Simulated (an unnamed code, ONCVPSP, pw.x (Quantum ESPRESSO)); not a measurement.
# osmium (Os): does the ONCV potential hold in the solid?

```json
{
 "Element": "osmium (Os)",
 "Generator": "ONCVPSP 4.0.1.1 (patched build)",
 "Type": "optimised norm-conserving Vanderbilt (ONCV)",
 "Functional": "PBEsol",
 "Relativity": "scalar-relativistic",
 "Frozen core": "[Kr] 4d10 4f14",
 "Valence charge": "16",
 "Reference configuration": "5s2 5p6 5d6 6s2",
 "Partial waves": "5s+6s: rc 1.80 bohr, ncon 4, nbas 9, qcut 8.2 1/bohr, 2 projectors; 5p: rc 2.00 bohr, ncon 3, nbas 6, qcut 7.6 1/bohr, 2 projectors, debl 0.5 Ha; 5d: rc 1.45 bohr, ncon 3, nbas 6, qcut 7.4 1/bohr, local",
 "Local potential": "the d channel",
 "Core correction": "Teter function, fcfact 2.75, rcfact 1.5"
}
```

In the p channel the program set the typed energies aside and used -1.869, 0.250 Ha.

Crystal test: diamond Os in pw.x 7.5, no spin, 8³ k-points, Fermi–Dirac smearing 0.01 Ry, cutoffs 60/240 Ry. The reference is all-electron LAPW (unnamed code) with the same functional, mesh and smearing; V0 and B0 come from Birch–Murnaghan fits to the pressures at five volumes. Errors are pseudo minus all-electron; Δ is the rms difference of the E(V) curves that follow from these fits, minima aligned, over ±6 % about the mean V0. Mesh and smearing are coarse, so the numbers serve the comparison and aren't converged zero-temperature values; the lattice is a test structure that the element need not adopt.

| V (Å³/atom) | P all-electron (GPa) | P pseudo (GPa) |
| --- | --- | --- |
| 19.782 | 12.87 | 10.54 |
| 20.302 | 6.02 | 3.93 |
| 20.823 | 0.05 | -1.84 |
| 21.344 | -5.14 | -6.85 |
| 21.864 | -9.66 | -11.21 |

All-electron: a0 = 5.503 Å (V0 = 20.83 Å³/atom), B0 = 222.1 GPa.

Pseudopotential: mean pressure error (GPa): -1.91; a0 (Å): 5.487; a0 error (%): -0.29; B0 error (%): +0.4; Δ (meV/atom): 8.8.

**Question.** At the middle volume, how do free energy and pressure move when the wave cutoff is lowered (ecutrho kept at four times it)?

**Answer.**

```tsv
cutoff (Ry)	shift of F (meV/atom)	shift of P (GPa)
27	+2277.4	-67.23
36	+309.1	-13.17
48	+14.1	-0.94
```

Input at the middle volume:

```
&control
  calculation='scf', prefix='x', pseudo_dir='./', outdir='./tmp', tstress=.true., disk_io='none'
/
&system
  ibrav=0, nat=2, ntyp=1, ecutwfc=60, ecutrho=240, nbnd=26,
  occupations='smearing', smearing='fd', degauss=0.01
/
&electrons
  conv_thr=1e-09, mixing_beta=0.4, electron_maxstep=70
/
ATOMIC_SPECIES
Os 1.0 Os.UPF
CELL_PARAMETERS angstrom
  0.00000000 2.75115103 2.75115103
  2.75115103 0.00000000 2.75115103
  2.75115103 2.75115103 0.00000000
ATOMIC_POSITIONS crystal
Os 0.0000 0.0000 0.0000
Os 0.2500 0.2500 0.2500
K_POINTS automatic
8 8 8 0 0 0
```

```bash
pw.x < Os.scf.in > Os.scf.out
```

Lines of the output:

```
Message from routine setup:
     using ibrav=0 with symmetry is DISCOURAGED, use correct ibrav instead
     lattice parameter (alat)  =       7.3524  a.u.
     unit-cell volume          =     281.0411 (a.u.)^3
     number of electrons       =        32.00
     number of Kohn-Sham states=           26
     kinetic-energy cutoff     =      60.0000  Ry
     charge density cutoff     =     240.0000  Ry
     scf convergence threshold =      1.0E-09
     Exchange-correlation= PBESOL
     number of k points=    29  Fermi-Dirac smearing, width (Ry)=  0.0100
     iteration #  1     ecut=    60.00 Ry     beta= 0.40
     total energy              =    -391.11367089 Ry
     estimated scf accuracy    <       0.05196238 Ry
     iteration #  2     ecut=    60.00 Ry     beta= 0.40
     total energy              =    -391.10903746 Ry
     estimated scf accuracy    <       0.01468081 Ry
     iteration #  3     ecut=    60.00 Ry     beta= 0.40
     total energy              =    -391.11014567 Ry
     estimated scf accuracy    <       0.00016430 Ry
     iteration #  4     ecut=    60.00 Ry     beta= 0.40
     total energy              =    -391.11017204 Ry
     estimated scf accuracy    <       0.00002273 Ry
     iteration #  5     ecut=    60.00 Ry     beta= 0.40
     total energy              =    -391.11016985 Ry
     estimated scf accuracy    <       0.00000456 Ry
     iteration #  6     ecut=    60.00 Ry     beta= 0.40
     total energy              =    -391.11017110 Ry
     estimated scf accuracy    <       0.00000132 Ry
     iteration #  7     ecut=    60.00 Ry     beta= 0.40
     total energy              =    -391.11017130 Ry
     estimated scf accuracy    <       0.00000001 Ry
     iteration #  8     ecut=    60.00 Ry     beta= 0.40
     total energy              =    -391.11017130 Ry
     estimated scf accuracy    <          5.3E-09 Ry
     iteration #  9     ecut=    60.00 Ry     beta= 0.40
     the Fermi energy is    15.6420 ev
!    total energy              =    -391.11017130 Ry
     estimated scf accuracy    <          3.7E-11 Ry
     smearing contrib. (-TS)   =      -0.00746733 Ry
     The total energy is F=E-TS. E is the sum of the following terms:
     one-electron contribution =    -144.23760627 Ry
     hartree contribution      =      83.31135226 Ry
     xc contribution           =     -64.92524860 Ry
     ewald contribution        =    -265.25120136 Ry
     convergence has been achieved in   9 iterations
          total   stress  (Ry/bohr**3)                   (kbar)     P=      -18.41
     Message from routine punch:
     Nothing written, as per user request (disk_io='none')
```

The run at the middle volume (29 k-points, 9 iterations) took about 46 s on one core of a shared host (Neoverse-N1, 64 threads, 124 GiB, load 53).
